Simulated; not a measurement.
Equation of state of platinum, diamond

The calculation used an electronic-structure code, DFT, PBEsol, plane waves (420 eV) with PAW, scalar-relativistic. The PAW files were generated under PBE, with cores re-solved for the functional.

The cell is scaled uniformly from the relaxed one, with fractional coordinates and shape fixed. Energies are extrapolated to zero smearing, pressures are those at the given smearing. Magnetic state: spin not included.

```csv
V (Å³/atom),E − E₀ (meV/atom),P (GPa)
20.297,175.1,24.07
21.219,69.1,13.95
22.142,14.6,6.08
23.064,0.1,-0.04
23.987,16.4,-4.77
24.910,56.7,-8.42
25.832,115.3,-11.21
```

Q: Fit a third-order Birch-Murnaghan equation.

A: V₀ = 23.00 Å³/atom, B₀ = 136 GPa, B₀′ = 5.4.

Run times: 7 timed runs behind this (PBEsol equation of state; inputs of 2 atoms) needed 1.1 to 1.9 s of wall time each (median 1.6 s), on 2 threads (processor not recorded). The program was a development build.
